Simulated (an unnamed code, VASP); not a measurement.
# P (black phosphorene): VASP beside the unnamed code

Aim: how closely do two programs agree when they are given the same cell, functional and k mesh?

Method: plane waves, with VASP 6.6.1 beside it; band structure at PBE with D3(BJ) and single point at PBE with D3(BJ), in the unnamed code.

### Step 1. Set-up

The cell holds 4 atoms: 4 P. Cell: a = 4.435 Å, b = 3.291 Å, c = 22.000 Å, α = 90.0°, β = 90.0°, γ = 90.0°. Vacuum lies along c.

Coordinates:

```cif
data_structure
_symmetry_space_group_name_H-M 'P 1'
_symmetry_Int_Tables_number 1
_cell_length_a 4.4349
_cell_length_b 3.2915
_cell_length_c 22.0000
_cell_angle_alpha 90.000
_cell_angle_beta 90.000
_cell_angle_gamma 90.000
_cell_volume 321.14
loop_
_atom_site_label
_atom_site_type_symbol
_atom_site_fract_x
_atom_site_fract_y
_atom_site_fract_z
_atom_site_occupancy
P1 P 0.08269 0.00000 0.45188 1
P2 P 0.41731 0.50000 0.45188 1
P3 P 0.58269 0.50000 0.54812 1
P4 P 0.91731 0.00000 0.54812 1
```

### Step 2. VASP: band structure, PBE with D3(BJ)

The same path points are solved in both programs, so levels can be compared one by one.

Lines of VASP's logs that name or quote its potential files are left out.

The input, INCAR:

```
SYSTEM = P
PREC = Normal
ENCUT = 350
EDIFF = 1E-06
NELM = 120
ISMEAR = 0
SIGMA = 0.03
LREAL = .FALSE.
ALGO = Fast
GGA = PE
IVDW = 12
NBANDS = 16
LORBIT = 11
LWAVE = .FALSE.
LCHARG = .TRUE.
IDIPOL = 3
LDIPOL = .TRUE.
DIPOL = 0.5 0.5 0.5
LVHAR = .TRUE.
LVACPOTAV = .TRUE.
NEDOS = 1500
LELF = .TRUE.
```

The input, POSCAR:

```
P
1.0
    4.4348820646      0.0000000000      0.0000000000
    0.0000000000      3.2914999311      0.0000000000
    0.0000000000      0.0000000000     22.0000000000
P
4
Direct
    0.0826895819      0.0000000000      0.4518833794
    0.4173104181      0.5000000000      0.4518833794
    0.5826895819      0.5000000000      0.5481166206
    0.9173104181      0.0000000000      0.5481166206
```

The input, KPOINTS:

```
Automatic mesh
0
Gamma
7 9 1
0 0 0
```

The input, KPOINTS_OPT:

```
Line mode
14
Line-mode
Reciprocal
  0.00000000   0.00000000   0.00000000 GAMMA
 -0.50000000   0.00000000   0.00000000 X

 -0.50000000   0.00000000   0.00000000 X
 -0.50000000  -0.50000000   0.00000000 S

 -0.50000000  -0.50000000   0.00000000 S
  0.00000000  -0.50000000   0.00000000 Y

  0.00000000  -0.50000000   0.00000000 Y
  0.00000000   0.00000000   0.00000000 GAMMA

  0.00000000   0.00000000   0.00000000 GAMMA
 -0.50000000  -0.50000000   0.00000000 S
```

The projector-augmented-wave data sets are P (PBE family, release 64).

Launch:

```sh
> mpirun -np 4 vasp_std
```

Numbers of over 12 decimals in the logs are rounded to 6 here.

Log:

```text
[banner, memory and clock lines left out]
running    4 mpi-ranks, on    1 nodes
 distrk:  each k-point on    4 cores,    1 groups
 distr:  one band on    1 cores,    4 groups

 POSCAR found type information on POSCAR P
 POSCAR found :  1 types and       4 ions
 LDA part: xc-table for (Slater+PW92), standard interpolation
 POSCAR, INCAR and KPOINTS ok, starting setup
 FFT: planning ... GRIDC
 FFT: planning ... GRID_SOFT
 FFT: planning ... GRID
 WAVECAR not read
 entering main loop
       N       E                     dE             d eps       ncg     rms          rms(c)
DAV:   1     0.116170959092E+03    0.11617E+03   -0.54442E+03   648   0.648E+02
DAV:   2    -0.826019158349E+01   -0.12443E+03   -0.11878E+03   992   0.144E+02
DAV:   3    -0.213830931449E+02   -0.13123E+02   -0.13060E+02   896   0.562E+01
DAV:   4    -0.216431848335E+02   -0.26009E+00   -0.25919E+00   896   0.994E+00
DAV:   5    -0.216524184050E+02   -0.92336E-02   -0.92323E-02  1000   0.166E+00    0.104E+01
RMM:   6    -0.215008189757E+02    0.15160E+00   -0.82088E-02   671   0.139E+00    0.623E+00
RMM:   7    -0.214282781742E+02    0.72541E-01   -0.20210E-01   722   0.220E+00    0.287E-01
RMM:   8    -0.214267692415E+02    0.15089E-02   -0.17649E-02   734   0.863E-01    0.818E-02
RMM:   9    -0.214268814923E+02   -0.11225E-03   -0.39864E-03   843   0.383E-01    0.117E-01
RMM:  10    -0.214269260933E+02   -0.44601E-04   -0.64511E-04   867   0.153E-01    0.735E-02
RMM:  11    -0.214271405487E+02   -0.21446E-03   -0.72638E-04   778   0.117E-01    0.849E-02
RMM:  12    -0.214271990112E+02   -0.58462E-04   -0.13874E-04   892   0.589E-02    0.586E-02
RMM:  13    -0.214275774822E+02   -0.37847E-03   -0.76134E-05   753   0.400E-02    0.190E-02
RMM:  14    -0.214278796392E+02   -0.30216E-03   -0.84882E-05   827   0.336E-02    0.230E-02
RMM:  15    -0.214279859899E+02   -0.10635E-03   -0.17805E-05   758   0.197E-02    0.127E-02
RMM:  16    -0.214280621853E+02   -0.76195E-04   -0.39419E-06   664   0.107E-02    0.219E-03
RMM:  17    -0.214281068375E+02   -0.44652E-04   -0.24915E-06   639   0.695E-03    0.628E-04
RMM:  18    -0.214281138664E+02   -0.70290E-05   -0.66552E-07   533   0.332E-03    0.250E-03
RMM:  19    -0.214281177818E+02   -0.39154E-05   -0.19545E-07   403   0.203E-03    0.343E-04
RMM:  20    -0.214281184957E+02   -0.71385E-06   -0.42440E-08   281   0.148E-03
|                                                                             |
|           W    W    AA    RRRRR   N    N  II  N    N   GGGG   !!!           |
|           W    W   A  A   R    R  NN   N  II  NN   N  G    G  !!!           |
|           W    W  A    A  R    R  N N  N  II  N N  N  G       !!!           |
|           W WW W  AAAAAA  RRRRR   N  N N  II  N  N N  G  GGG   !            |
|           WW  WW  A    A  R   R   N   NN  II  N   NN  G    G                |
|           W    W  A    A  R    R  N    N  II  N    N   GGGG   !!!           |
|                                                                             |
|     Did not find any points to average over, which means that no vacuum     |
|     field-free region was found. Please increase the size of  your cell     |
|     in the dimension of the dipole correction to obtain accurate            |
|     workfunction values.                                                    |
|                                                                             |

   1 F= -.22421322E+02 E0= -.22421322E+02  d E =-.317407E-11
 Start KPOINTS_OPT (optional k-point list driver)
k-point batch [1-20\70]
       N       E                     dE             ncg
DAV:   1    -0.899806780347E+03   -0.50320E+04      640
DAV:   2    -0.304059806579E+04   -0.21408E+04     1104
DAV:   3    -0.328603325371E+04   -0.24544E+03      864
DAV:   4    -0.329121622737E+04   -0.51830E+01      944
DAV:   5    -0.329134876548E+04   -0.13254E+00      984
DAV:   6    -0.329135058641E+04   -0.18209E-02      928
DAV:   7    -0.329135066619E+04   -0.79783E-04     1032
DAV:   8    -0.329135066764E+04   -0.14445E-05      768
DAV:   9    -0.329135066776E+04   -0.12392E-06      696
[...]
k-point batch [61-70\70]
       N       E                     dE             ncg
DAV:   1     0.391526782236E+02   -0.45452E+04      320
DAV:   2    -0.123647709421E+04   -0.12756E+04      472
DAV:   3    -0.135949290091E+04   -0.12302E+03      432
DAV:   4    -0.136187398308E+04   -0.23811E+01      456
DAV:   5    -0.136194786097E+04   -0.73878E-01      480
DAV:   6    -0.136195057176E+04   -0.27108E-02      496
DAV:   7    -0.136195061903E+04   -0.47275E-04      488
DAV:   8    -0.136195062110E+04   -0.20731E-05      424
DAV:   9    -0.136195062115E+04   -0.47228E-07      368
```

OUTCAR, selected parts (step 2):

```text
ion  position               nearest neighbor table
   1  0.083  0.000  0.452-   2 2.22   2 2.22   4 2.24
   2  0.417  0.500  0.452-   1 2.22   1 2.22   3 2.24
   3  0.583  0.500  0.548-   4 2.22   4 2.22   2 2.24
   4  0.917  0.000  0.548-   3 2.22   3 2.22   1 2.24

  LATTYP: Found a simple orthorhombic cell.
 ALAT       =     3.2914999311
 B/A-ratio  =     1.3473741934
 C/A-ratio  =     6.6838828682

 Subroutine GETGRP returns: Found  8 space group operations
 (whereof  4 operations were pure point group operations)

The static configuration has the point symmetry C_2h.
 The point group associated with its full space group is D_2h.

 Found     20 irreducible k-points:

   k-points           NKPTS =     20   k-points in BZ     NKDIM =     20   number of bands    NBANDS=     16

   dimension x,y,z NGX =    20 NGY =   16 NGZ =  108
   dimension x,y,z NGXF=    40 NGYF=   32 NGZF=  216

   ENCUT  =  350.0 eV  25.72 Ry    5.07 a.u.   6.77  5.02 33.56*2*pi/ulx,y,z

   NELECT =      20.0000    total number of electrons

 k-points in reciprocal lattice and weights: Automatic mesh
   0.00000000  0.00000000  0.00000000       0.016
   0.14285714  0.00000000  0.00000000       0.032
   0.28571429  0.00000000  0.00000000       0.032
   0.42857143  0.00000000  0.00000000       0.032
   0.00000000  0.11111111  0.00000000       0.032
   0.14285714  0.11111111  0.00000000       0.063
   0.28571429  0.11111111  0.00000000       0.063
   0.42857143  0.11111111  0.00000000       0.063
   0.00000000  0.22222222  0.00000000       0.032
[...]
0.28571429  0.44444444  0.00000000       0.063
   0.42857143  0.44444444  0.00000000       0.063

 dipolmoment           0.000000      0.000000      0.000000 electrons x Angstroem

 average (electrostatic) potential at core
       1 -91.3124       2 -91.3124       3 -91.3124       4 -91.3124

 E-fermi :  -2.1816

 k-point     1 :       0.0000    0.0000    0.0000
  band No.  band energies     occupation
    ...
      6      -6.8426      2.00000
      7      -5.7895      2.00000
      8      -4.1864      2.00000
      9      -4.0816      2.00000
     10      -2.3097      2.00000
     11      -1.5649      0.00000
     12      -0.7455      0.00000
     13       0.4269      0.00000
     14       1.1510      0.00000
     15       2.0480      0.00000
    ...

 k-point     2 :       0.1429    0.0000    0.0000
  band No.  band energies     occupation
    ...
      6      -6.5298      2.00000
      7      -5.7030      2.00000
      8      -4.1433      2.00000
      9      -3.6209      2.00000
     10      -3.0216      2.00000
     11      -0.9477      0.00000
     12      -0.6541      0.00000
     13       0.2132      0.00000
     14       1.0111      0.00000
     15       2.2708      0.00000
    ...

 k-point     3 :       0.2857    0.0000    0.0000
  band No.  band energies     occupation
    ...
      6      -5.4564      2.00000
      7      -5.3688      2.00000
      8      -4.3450      2.00000
      9      -4.0231      2.00000
     10      -2.7133      2.00000
     11      -0.4672      0.00000
     12      -0.2744      0.00000
     13      -0.0111      0.00000
     14       0.8422      0.00000
     15       2.2968      0.00000
    ...

 Edisp (eV)   -0.99320

  Total       0.01780     0.03715     0.02339     0.00000     0.00000     0.00000
  in kB       0.08882     0.18532     0.11670     0.00000     0.00000     0.00000
  external pressure =        0.13 kB  Pullay stress =        0.00 kB

  energy-cutoff  :      350.00
  volume of cell :      321.14
      direct lattice vectors                 reciprocal lattice vectors
     4.434882065  0.000000000  0.000000000     0.225485139  0.000000000  0.000000000
     0.000000000  3.291499931  0.000000000     0.000000000  0.303812858  0.000000000
     0.000000000  0.000000000 22.000000000     0.000000000  0.000000000  0.045454545

 POSITION                                       TOTAL-FORCE (eV/Angst)
 -----------------------------------------------------------------------------------
      0.36672      0.00000      9.94143         0.001605      0.000000     -0.014546
      1.85072      1.64575      9.94143        -0.001605     -0.000000     -0.014546
      2.58416      1.64575     12.05857         0.001605      0.000000      0.014546
      4.06816      0.00000     12.05857        -0.001605     -0.000000      0.014546
 -----------------------------------------------------------------------------------
    total drift:                                0.000000     -0.000000      0.000000

  FREE ENERGIE OF THE ION-ELECTRON SYSTEM (eV)
  ---------------------------------------------------
  free  energy   TOTEN  =       -22.4213222601 eV

  energy  without entropy=      -22.4213222601  energy(sigma->0) =      -22.42132226

 vacuum level on the upper side and lower side of the slab         2.602         2.602

 total charge
# of ion       s       p       d       tot
------------------------------------------
    1        1.080   1.388   0.000   2.468
    2        1.080   1.388   0.000   2.468
    3        1.080   1.388   0.000   2.468
    4        1.080   1.388   0.000   2.468
--------------------------------------------------
tot          4.321   5.553   0.000   9.874

[... 3 further parts left out ...]
```

### Step 3. The unnamed code: band structure, PBE with D3(BJ)

The unnamed code runs on its default PAW (the set named soft_2) files.

The same cell, functional, mesh and smearing now go to the unnamed code, which takes its cutoff from its data sets.

The input, input.yaml:

```yaml
crystal:
  lattice:
    - [4.4348820646, 0.0, 0.0]
    - [0.0, 3.2914999311, 0.0]
    - [0.0, 0.0, 22.0]
  atoms:
    - { symbol: P, position: [0.0826895819, 0.0, 0.4518833794] }
    - { symbol: P, position: [0.4173104181, 0.5, 0.4518833794] }
    - { symbol: P, position: [0.5826895819, 0.5, 0.5481166206] }
    - { symbol: P, position: [0.9173104181, 0.0, 0.5481166206] }
hamiltonian:
  xc: pbe
  pseudopotentials: { kind: paw }
  dispersion: d3bj
kpoints:
  mp_grid: { grid: [7, 9, 1] }
  band_path:
    path:
      - [0.0, 0.0, 0.0]
      - [-0.07692, 0.0, 0.0]
      - [-0.15385, 0.0, 0.0]
      - [-0.26923, 0.0, 0.0]
      - [-0.34615, 0.0, 0.0]
      - [-0.42308, 0.0, 0.0]
      - [-0.5, 0.0, 0.0]
      - [-0.5, -0.07692, 0.0]
      - [-0.5, -0.19231, 0.0]
      - [-0.5, -0.26923, 0.0]
      - [-0.5, -0.34615, 0.0]
      - [-0.5, -0.46154, 0.0]
      - [-0.5, -0.5, 0.0]
      - [-0.42308, -0.5, 0.0]
      - [-0.30769, -0.5, 0.0]
      - [-0.23077, -0.5, 0.0]
      - [-0.11538, -0.5, 0.0]
      - [-0.03846, -0.5, 0.0]
      - [0.0, -0.5, 0.0]
      - [0.0, -0.38462, 0.0]
      - [0.0, -0.30769, 0.0]
      - [0.0, -0.23077, 0.0]
      - [0.0, -0.11538, 0.0]
      - [0.0, -0.03846, 0.0]
      - [-0.03846, -0.03846, 0.0]
      - [-0.11538, -0.11538, 0.0]
      - [-0.19231, -0.19231, 0.0]
      - [-0.30769, -0.30769, 0.0]
      - [-0.38462, -0.38462, 0.0]
      - [-0.5, -0.5, 0.0]
    npoints: 1
scf:
  occupations: { method: gaussian, width: 0.03 }
  n_extra_bands: 8
efield:
  axis: 3
  dipole_correction: true
  ramp_width: 0.04
output:
  forces: true
  eigenvalues: true
```

Launch:

```sh
> dft run input.yaml --threads 4 --pin off --max-ram 9216MiB --backend cpu --events-out ev --progress --plain --runs-dir out
```

Log:

```text
scf.n_extra_bands = 8 over 10 filled bands (N_el = 20.0): the run solves 18 bands
Engine: dft, aarch64-unknown-linux-gnu
Pseudopotentials: kind: paw
Pseudopotential: P, paw, valence charge 5, recommended cutoff 420 eV (normal), P.paw
Functional definition: PBE
  parameter kappa = 0.804
  parameter beta = 0.066725
  exchange = pbe_x(kappa = kappa, mu = beta*pi^2/3)
  correlation = pbe_c(beta = beta)
Crystal: 4 atoms, lattice volume = 321.143 Å³
Basis set: ecut = 420 eV, 6301 PW (Γ), exchange–correlation on 60×48×300 points (8 copies of the dense FFT grid, shifted against one another)
Bands: 18, of which v1, the nominal top of the filled ones, is band 10 counted from 1 (9 counted from 0)
Symmetry: 4 space group operations
k-points: 20 of 63
Non-local potential: P, projectors of the file, l = 0: 2, l = 1: 2, l = 2: 2
PAW form: soft (Blöchl's): semilocal exchange-correlation on the pseudo side does not see the compensation charge
PAW one-centre angular grid: P, 110 points (default); XC on 64 Gauss nodes
Initial density: superposition of atomic densities (neutral atoms: chi_scale 0, normalization atom), corrected by the library's trained network
Initial wavefunctions: pseudopotential atomic-orbital guess
Functional: x = pbe(κ = 0.804, μ = 0.219515), c = pbe(β = 0.066725)
SCF iter   1: F=—  HF=-3023.622109 eV  |F-HF|=—  |Δ(HF+E_count)|=         —  Δρ=1.35e-3  dr2=7.15e-3  ethr=1.77e-3  p=0.000 e·Å  D=1.29e-14 V/Å  ΔV_dip=-0.00 eV  dr2_dipole=9.83e-10  V_vac-E_F(+/−)=4.42/4.42 eV  ⟨swp⟩=11.7  Hψ=3344  notcnv=0  defer=8
efield: sawtooth ramp at fractional position 0.9800 (placed from the atoms, in the widest stretch of the axis that holds none; the zero of the levels goes with the place), width 0.0400; the density the first Hamiltonian is built on has a dipole p = 0.000 e·Å; the dipole correction subtracts the counter field D = 1.29e-14 V/Å, which shifts the + side's vacuum level by -0.00 eV against the − side's; the planar-averaged density in the ramp window peaks in size at 1.3e-6 e/Å³
preconditioner: auto → Resta (q_TF=auto, 1.718 Å⁻¹)  ε∞=1.8  [insulator: Δε(μ)=0.729 eV  Ē_g=10.189 eV  σ=0.030 eV  W_gap=1.00  n_scr=26 (ndim 8)  ℏωp=9.3 eV  f_vac=0.703  D(μ)=0.00/eV (n_scr^D=0)  ε∞_Penn≈1.8  vacuum switching on, ρ_ref=7.5e-3 e/Å³]
SCF iter   2: F=—  HF=-3023.621692 eV  |F-HF|=—  |Δ(HF+E_count)|=   4.17e-4  Δρ=5.87e-4  dr2=7.64e-4  ethr=3.58e-5  p=0.000 e·Å  D=9.34e-6 V/Å  ΔV_dip=-0.00 eV  dr2_dipole=6.55e-9  V_vac-E_F(+/−)=4.50/4.50 eV  ⟨swp⟩=2.9  Hψ=830  notcnv=0  defer=65
SCF iter   3: F=—  HF=-3023.621784 eV  |F-HF|=—  |Δ(HF+E_count)|=   9.19e-5  Δρ=2.33e-4  dr2=1.24e-4  ethr=3.82e-6  p=-0.000 e·Å  D=-2.09e-5 V/Å  ΔV_dip=0.00 eV  dr2_dipole=3.47e-8  V_vac-E_F(+/−)=4.52/4.52 eV  ⟨swp⟩=2.6  Hψ=459  notcnv=0  defer=65
SCF iter   4: F=—  HF=-3023.621847 eV  |F-HF|=—  |Δ(HF+E_count)|=   6.28e-5  Δρ=5.03e-5  dr2=7.92e-6  ethr=6.20e-7  p=0.000 e·Å  D=6.73e-5 V/Å  ΔV_dip=-0.00 eV  dr2_dipole=3.33e-7  V_vac-E_F(+/−)=4.54/4.55 eV  ⟨swp⟩=2.6  Hψ=515  notcnv=0  defer=65
SCF iter   5: F=—  HF=-3023.621866 eV  |F-HF|=—  |Δ(HF+E_count)|=   1.90e-5  Δρ=1.93e-5  dr2=8.44e-6  ethr=3.96e-8  p=-0.000 e·Å  D=-1.56e-4 V/Å  ΔV_dip=0.00 eV  dr2_dipole=1.80e-6  V_vac-E_F(+/−)=4.55/4.55 eV  ⟨swp⟩=2.6  Hψ=497  notcnv=0  defer=65
SCF iter   6: F=—  HF=-3023.621865 eV  |F-HF|=—  |Δ(HF+E_count)|=   8.48e-7  Δρ=9.76e-6  dr2=9.00e-7  ethr=3.96e-8  p=0.000 e·Å  D=4.82e-5 V/Å  ΔV_dip=-0.00 eV  dr2_dipole=1.66e-7  V_vac-E_F(+/−)=4.55/4.55 eV  ⟨swp⟩=1.9  Hψ=337  notcnv=0  defer=65
SCF iter   7: F=-3023.621865 eV  HF=-3023.621865 eV  |F-HF|=1.74e-8  |Δ(HF+E_count)|=   1.29e-7  Δρ=1.91e-6  dr2=3.58e-8  ethr=5.00e-10  p=0.000 e·Å  D=8.85e-6 V/Å  ΔV_dip=-0.00 eV  dr2_dipole=6.25e-9  V_vac-E_F(+/−)=4.55/4.55 eV  ⟨swp⟩=12.2  Hψ=2418  notcnv=0
SCF 1 converged in 7 iterations: F = -3023.621865 eV  dr2 = 3.58e-8
  greatest PAW one-centre occupation: 0.810 electrons in one spin orbital (limit 2), on the P atom at site 3 (counted from 0), in its partial waves of l = 0
NSCF: frozen V_eff on 30 k-points
efield: sawtooth ramp at fractional position 0.9800 (kept from the solve that this one continues, or follows in the run), width 0.0400; the density the first Hamiltonian is built on has a dipole p = 0.000 e·Å; the dipole correction subtracts the counter field D = 8.85e-6 V/Å, which shifts the + side's vacuum level by -0.00 eV against the − side's; the planar-averaged density in the ramp window peaks in size at 1.0e-7 e/Å³
SCF converged after 7 iterations
Free energy (F): -3023.621865 eV
Harris-Foulkes:  -3023.621865 eV  (|F-HF|=1.74e-8)
Internal energy: -3023.621865 eV  (E = F + TS)
E sigma→0 (E₀):  -3023.621865 eV
Fermi energy:    -1.694369 eV
Dipole field:    D = -0.000075 V/Å  (p = -0.000133 e·Å, saw-weighted, corrected)
Work function:   Φ+ = 4.5490 eV   Φ− = 4.5474 eV
Levels:          The Fermi level and band energies are counted from a zero that moves with the ramp; work functions are not
--- Per-component energies (eV) ---
  E_band       = -165.867299
  E_kinetic    = 280.489738
  E_local      = -6224.972551  (includes V_loc(G=0)·N_el)
  E_nonlocal   = 135.800331
  E_hartree    = 2957.350046
  E_xc         = -245.036912
  E_vxc        = -241.733202  (∫ρ·V_xc dr)
  E_paw        = -2277.366669  (= ΣΔE_a)
  E_vpaw       = -30.150604  (= ΣTr[D̂ρ^β])
  E_aug_tail   = 0.000013  (compensation charges beyond the density's cutoff)
  E_efield     = 0.000000  (sawtooth field / dipole correction)
  E_vefield    = 0.000000  (∫n·V_field dr)
  E_ewald      = 2351.107409
  E_disp       = -0.993269  (pairwise vdW)
  E_smearing   = -0.000000  (= −TS)
  E_closure    = -0.000000  (closes the sum)
  Σ components = -3023.621865   (vs F -3023.621865, Δ=0.00e0)
--- Forces (eV/Å), atoms counted from 1 ---
  atom   1  P     -0.03200610    -0.00000000    -0.04777112
  atom   2  P      0.03200610     0.00000000    -0.04777112
  atom   3  P     -0.03197635    -0.00000000     0.04779082
  atom   4  P      0.03197635     0.00000000     0.04779082
  max |Σ_I F_I| component: 3.94e-5 eV/Å
--- Band table (eV; the first three rows and the last of 20) ---
  k-point 0: bands = [... 6 lower, -5.5615, -3.9414, -3.8536, -2.0628, -1.3259, -0.5247, 0.6406, 1.3827, ... 4 higher]
  k-point 1: bands = [... 6 lower, -6.2925, -4.5636, -3.8697, -2.0968, -1.1834, 0.6063, 0.6276, 1.6821, ... 4 higher]
  k-point 2: bands = [... 6 lower, -6.2722, -5.0585, -3.7580, -2.4009, -0.7638, -0.6014, 1.5827, 1.9054, ... 4 higher]
  k-point 19: bands = [... 6 lower, -6.6553, -6.2337, -3.5395, -3.3145, 0.2883, 0.6039, 1.4407, 2.0954, ... 4 higher]
```

Wall time 4.8 s (4 threads of Arm Neoverse V1, shared host); peak memory 0.53 GiB.

In the SCF lines HF is the Harris–Foulkes energy and dr2 the Hartree energy of the density residual, in eV; the loop may stop once dr2 is under the threshold and the program's other checks hold. Hψ counts applications of the Hamiltonian.

(Part 1 of 2 ends here.)

[Lines on the potential files, build, host, timing and source positions are cut from VASP's logs without a mark.]

[Logs are printed without paths, hosts, clocks, repeated set-up lines and the standing remarks that a program may print on its own settings, such as how far it seeks lower states.]

[Hosts, paths, dates, database ids (printed as entryN), source tags and the programs' standing remarks are cut or masked in the printed files.]
